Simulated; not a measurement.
The calculation used an electronic-structure code, DFT PBE, scalar-relativistic, plane waves, PAW. Settings: cutoff 420 eV, Γ-centred meshes spaced at most about 0.3 Å⁻¹, and about 0.25 Å⁻¹ or finer for metals (2π included), Gaussian smearing. No spin polarisation.

These are static total energies at zero pressure.

Two relaxed structures of InGaP2:

A.

```cif
data_structure
_symmetry_space_group_name_H-M 'P3m1'
_symmetry_Int_Tables_number 156
_cell_length_a 4.0414
_cell_length_b 4.0414
_cell_length_c 6.6813
_cell_angle_alpha 90.000
_cell_angle_beta 90.000
_cell_angle_gamma 120.000
_cell_volume 94.51
loop_
_atom_site_label
_atom_site_type_symbol
_atom_site_symmetry_multiplicity
_atom_site_Wyckoff_symbol
_atom_site_fract_x
_atom_site_fract_y
_atom_site_fract_z
_atom_site_occupancy
In1 In 1 b 0.33333 0.66667 0.00232 1
Ga1 Ga 1 c 0.66667 0.33333 0.50086 1
P1 P 1 c 0.66667 0.33333 0.85827 1
P2 P 1 b 0.33333 0.66667 0.38856 1
```

B.

```cif
data_structure
_symmetry_space_group_name_H-M 'P4/mmm'
_symmetry_Int_Tables_number 123
_cell_length_a 3.8036
_cell_length_b 3.8036
_cell_length_c 5.3619
_cell_angle_alpha 90.000
_cell_angle_beta 90.000
_cell_angle_gamma 90.000
_cell_volume 77.57
loop_
_atom_site_label
_atom_site_type_symbol
_atom_site_symmetry_multiplicity
_atom_site_Wyckoff_symbol
_atom_site_fract_x
_atom_site_fract_y
_atom_site_fract_z
_atom_site_occupancy
In1 In 1 a 0.00000 0.00000 0.00000 1
Ga1 Ga 1 d 0.50000 0.50000 0.50000 1
P1 P 1 b 0.00000 0.00000 0.50000 1
P2 P 1 c 0.50000 0.50000 0.00000 1
```

Task: Which is lower in energy, and by how much?

Result: A is lower, by 0.33 eV/atom. A has In and Ga ordered on wurtzite sites, space group P3m1 (No. 156), 23.6 Å³/atom and a gap of 0.50 eV on its mesh; B has In and Ga ordered on rock salt sites, space group P4/mmm (No. 123), 19.4 Å³/atom and no gap. Counting P atoms around Ga and In (those within 1.25 times the shortest such distance or 1.15 times the sum of covalent radii), A has In 4, Ga 4 and B has In 6, Ga 6. The lower one is the more open, so pressure narrows the difference. Both come from invented guesses. The lowest form computed isn't among them: it has In and Ga ordered on zinc blende sites, space group P-4m2 (No. 115), 23.6 Å³/atom and lies 19 meV/atom below the best shown.

Kohn–Sham gaps at this level usually fall short of measured ones. Cells relaxed within their symmetry can be saddle points. Some types were kept out of the candidates beforehand, so the set may lack a known form.

The preference for A over B reflects the covalent character of the III-P bond: with four valence electrons per atom on average, tetrahedral sp³ bonding fills the bonding states and leaves the antibonding ones empty, which opens a gap. Sixfold coordination packs the atoms more densely but gives up this directional bonding, and the gap closes. Size mismatch probably adds to the cost, since the symmetry of B forces Ga and In to share the same distances to P, whereas A lets the Ga-P bonds be shorter than the In-P bonds.

The 19 meV/atom separating A from the zinc blende form can't be read as a pure stacking energy, because the cation order may differ too. In A each P has three neighbours of one metal and one of the other, an uneven arrangement that tends to store more bond strain than an even split. The comparison doesn't settle whether InGaP2 orders at all at growth temperature, where configurational entropy favours the random zinc blende alloy.
